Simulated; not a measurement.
# Calculated gradients around a point defect for Li2O with nitrogen replacing O

Defect: nitrogen replacing O, cell charge -1, 24 atoms; a supercell of Li2O (antifluorite type, Fm-3m) built from a refined structure from the COD, with the ions relaxed around the defect (PBE).

Space group Fm-3m (No. 225); a = 9.2200 Å.

| site | Wyckoff | site symmetry | x | y | z |
| --- | --- | --- | --- | --- | --- |
| Li1 | 32f | .3m | 0.1223 | 0.1223 | 0.1223 |
| Li4 | 32f | .3m | 0.6264 | 0.3736 | 0.3736 |
| N | 4a | m-3m | 0.0000 | 0.0000 | 0.0000 |
| O18 | 24d | m.mm | 0.2500 | 0.2500 | 0.0000 |
| O24 | 4b | m-3m | 0.5000 | 0.5000 | 0.5000 |

One atom of each set is listed; the run and its k-mesh use a cell of 24 atoms with edges of 6.52, 6.52, 6.52 Å.

Computed with an electronic-structure code: DFT, r2SCAN, plane waves and PAW, scalar-relativistic, 500 eV cutoff, Γ-centred 4×4×4 k-points, Fermi–Dirac smearing 0.01 eV, cell charge -1.

C_Q = eQV_zz/h, which is 24.18 MHz for Q = 1 b and V_zz = 10²¹ V/m²; η = (V_xx − V_yy)/V_zz.

Moments used: Q(14N) = 20.44 mb; Q(7Li) = -40.10 mb; Q(17O) = -25.58 mb.

**Question.** What gradients do the nuclei at and around the defect feel?

**Answer.** The run is not spin-polarised.

| site | atoms alike | distance (Å) | to the next image (Å) | V_zz (10²¹ V/m²) | η | C_Q (MHz) |
| --- | --- | --- | --- | --- | --- | --- |
| N | 1 | 0.00 | 6.52 | 0.00 | – | 0 |
| Li1 | 8 | 1.95 | 5.05 | -0.22 | 0.00 | 0.213 |
| O18 | 6 | 3.26 | 3.26 | -1.05 | 0.28 | 0.650 |
| Li4 | 8 | 3.82 | 3.82 | 0.039 | 0.00 | -0.038 |
| O24 | 1 | 4.61 | 4.61 | 0.00 | – | 0 |

In the pure host every site is cubic and has no gradient, so all of these come from the defect and its images; values under about 0.05 can also be noise of the relaxation.

The impurity has 8 Li at 1.95 Å.

The defect repeats with the cell of 24 atoms, so it feels its images. O18, Li4 and O24 lie about as near to a second image as to the first, so V_zz and η there (zeros too) aren't those beside a lone defect. The relaxation keeps the site symmetry m-3m of the start, so the impurity can't leave its site; a start off the site could end lower. A uniform background compensates the cell's charge. With these PAW files V_zz is typically within 2 to 3 % of all-electron values, but misses above 10 % occur on Li. The cell keeps the host's lattice, and with the defect in it the r2SCAN pressure is -8 GPa (in a charged cell this depends on the convention for the mean potential).

The run took 20 s of wall time (20 s of CPU time) and 0.94 GiB at its peak, on 1 thread of Arm Neoverse V2 (aarch64; 8 cores open to the job, memory cap 2.5 GiB, no GPU), a shared host with a load of 0.7 a core.
